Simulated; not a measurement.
Start of a relaxation of Be3CdO4:

```xyz
8
Lattice="-2.1400 2.1400 4.2800 2.1400 -2.1400 4.2800 2.1400 2.1400 -4.2800" Properties=species:S:1:pos:R:3 pbc="T T T"
Be    2.1400    0.0000    2.1400
Be    0.0000    2.1400    2.1400
Be    0.0000    0.0000    4.2800
Cd    0.0000    0.0000    0.0000
O     0.9416   -0.9416    5.4784
O    -0.9416    0.9416    5.4784
O     1.1984    1.1984   -1.1984
O     0.9416    0.9416    3.0816
```

These are results of an electronic-structure code, DFT PBE, scalar-relativistic, plane waves, PAW, not measurements. Cutoff 420 eV, Gaussian smearing, Γ-centred meshes. Cell and atoms relax first on a coarse mesh, the cell is then made exact in the group found at 0.06 to 0.08 Å, and last on a converged mesh; the steps can't lower the symmetry of their start. No spin polarisation.

A guess keeps its type if space group and coordination stay and the shape of the cell changes little (axis ratios within about 15 %, angles within 6°); the volume may change.

Q: Will the relaxed cell still be of the starting type?

A: It keeps its type. The symmetry stays I-42m (No. 121). The volume per atom shrinks by 8.6 %, from 9.8 to 9.0 Å³. The shortest distance goes from 1.79 Å (Be–O) to 1.68 Å (Be–O). The ratio c/a of the conventional cell changes by a factor of 0.93. Counting neighbours within 15 % of an atom's shortest distance, the start has Be 4, Cd 4, O 3 and the end Be 4, Cd 4, O 3.

Energies over the elements count from the elements' standard structures at the same level (O₂ as a molecule), with no fitted energy shifts.

Q: At what energy does it end?

A: −2.087 eV/atom.

The last run used an 8×8×8 mesh for its 8-atom cell and Gaussian smearing of 0.02 eV. Symmetry constrained the relaxation, so the result can be a saddle point. Another cell of the same search, in Ama2, lies 111 meV/atom lower, so this cell isn't the stable form at this level.

Run times: 3 of the runs behind this (PBE cell relaxation; inputs of 8 to 16 atoms) needed 9 to 95 s of wall time each, on one thread of Intel Xeon 6975P-C (Granite Rapids). Launch command: `dft run input.yaml --threads 1 --pin off --max-ram 2560MiB --backend cpu --events-out ev --progress --plain --runs-dir out`. The hosts were shared, so the times are rough. The program was a development build.
